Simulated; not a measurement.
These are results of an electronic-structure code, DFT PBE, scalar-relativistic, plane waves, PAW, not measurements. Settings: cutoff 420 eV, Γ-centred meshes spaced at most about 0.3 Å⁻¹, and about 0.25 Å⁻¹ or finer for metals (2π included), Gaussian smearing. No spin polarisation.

All energies are static (0 K, no zero-point motion).

Two forms of Ba3SiS were relaxed alike.

A.

Space group Pm-3m (No. 221). a = 5.941 Å, b = 5.941 Å, c = 5.941 Å, α = 90.00°, β = 90.00°, γ = 90.00°
```
atom  site  symmetry       x       y       z
  Ba    3c    4/mm.m  0.5000  0.5000  0.0000
  Si    1a      m-3m  0.0000  0.0000  0.0000
   S    1b      m-3m  0.5000  0.5000  0.5000
```

B.

Space group Pm-3m (No. 221). a = 6.200 Å, b = 6.200 Å, c = 6.200 Å, α = 90.00°, β = 90.00°, γ = 90.00°
| atom | site | symmetry | x | y | z |
| --- | --- | --- | --- | --- | --- |
| Ba | 3c | 4/mm.m | 0.5000 | 0.0000 | 0.5000 |
| Si | 1b | m-3m | 0.5000 | 0.5000 | 0.5000 |
| S | 1a | m-3m | 0.0000 | 0.0000 | 0.0000 |

Problem. Which arrangement of the elements on these sites is preferred, and by what margin?

Solution. A is lower, by 0.34 eV/atom. The two share one framework of sites and differ in which element sits where. A has the antiperovskite type, space group Pm-3m (No. 221), 41.9 Å³/atom and a gap of 0.05 eV on its mesh; B has the antiperovskite type, space group Pm-3m (No. 221), 47.7 Å³/atom and no gap. Counting S or Si atoms around Ba (for each partner element, those within 1.25 times its shortest distance or 1.15 times the sum of covalent radii, where it is the nearest in units of that sum or under 1.3; a plus sign parts groups by distance over the sum of covalent radii), A has Ba 2+4 and B has Ba 2. The denser one is the lower, and pressure would at first widen the difference. Both come from invented guesses.

A magnetic state wasn't ruled out in cells without spin, among them Pm-3m at 47.7 Å³/atom. Cells relaxed within their symmetry can be saddle points.
